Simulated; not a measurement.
Computed with an electronic-structure code, DFT PBE, scalar-relativistic, plane waves, PAW. All cells share a 420 eV cutoff and Γ-centred k meshes spaced about 0.3 Å⁻¹ or finer (0.25 for metals, 2π included). No spin polarisation.

This relaxed Ga₇As cell comes from a structure search over trial cells.

```
Ga As
1.0
     0.00000    4.24866    4.24866
     4.24866    0.00000    4.24866
     4.24866    4.24866    0.00000
Ga As
7 1
Cartesian
  4.2487 4.2487 4.2487
  2.1243 2.1243 0.0000
  2.1243 4.2487 2.1243
  4.2487 2.1243 2.1243
  2.1243 2.1243 4.2487
  2.1243 0.0000 2.1243
  0.0000 2.1243 2.1243
  0.0000 0.0000 0.0000
```

Wave vectors count in units of this cell's reciprocal vectors.

Q: Is this structure dynamically stable?

A: It is unstable on this q mesh. The phonons on a 2×2×2 q mesh of the computed 8-atom cell go imaginary, to 33i cm⁻¹ at q = (0.00, 0.00, 0.00). (Phonon run: 6×6×6 k mesh, Gaussian smearing of 0.10 eV.) A kick in a repeat of the cell lowered it by 23 meV/atom on a coarse mesh, into Cm, which no converged run confirmed. Ga on a site of symmetry m-3m has 12 Ga at 3.00 Å; Ga on a site of symmetry mmm has 10 Ga at 3.00 Å and 2 As at 3.00 Å; around As lie 12 Ga at 3.00 Å.

Phonons of metals hang on the k mesh and the smearing.

Wall-clock times, where recorded: PBE cell relaxation (8 atoms), 50 s on one thread; PBE phonon run, 12 min on 3 threads. They ran on Arm Neoverse V2. The times give a sense of scale, and aren't a controlled comparison. The hosts were shared with other jobs. The program was a development build.
